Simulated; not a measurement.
## ScPt$_{3}$, a known structure type with other elements, at an estimated volume

```
Pt Sc
1.0
     4.01592    0.00000    0.00000
     0.00000    4.01592    0.00000
     0.00000    0.00000    4.01592
Pt Sc
3 1
Direct
  0.00000 0.50000 0.50000
  0.50000 0.00000 0.50000
  0.50000 0.50000 0.00000
  0.00000 0.00000 0.00000
```

The numbers come from plane-wave PAW DFT: PBE, no spin polarisation, 420 eV, 8×8×8 Γ-centred k points, fermi-dirac occupations (width 0.1 eV). Nothing was relaxed.

Task: How is the charge shared?

Result: Bader charges in e: Sc +1.65, Pt -0.55. In the mean Sc gives up most and Pt takes most.

Task: What does the stress say?

Result: The pressure is -1.3 GPa (compression positive), so with the atoms held at these fractions the cell would first shrink.

Task: Is it stable against the elements?

Result: -1.04 eV an atom against the elements' usual phases (free molecules for gases, crystals otherwise, with no correction for O₂ or N₂), so it is bound against them; other compounds may still compete. Relaxing would lower it.

Task: What happens at the Fermi level?

Result: It is a metal, with about 3 states/eV a cell as the mean within 0.25 eV of the Fermi level, mostly Pt d (77 %).

Origin: a known structure type with other elements, at an estimated volume, so it need not be a known compound.

Cost: the run behind this (4 atoms in its input) took 27 s of wall time on one thread (processor not recorded). Launch command: `dft run input.yaml --threads 1 --pin off --max-ram 2560MiB --backend cpu --events-out ev --progress --plain --runs-dir out`. The program was a development build.
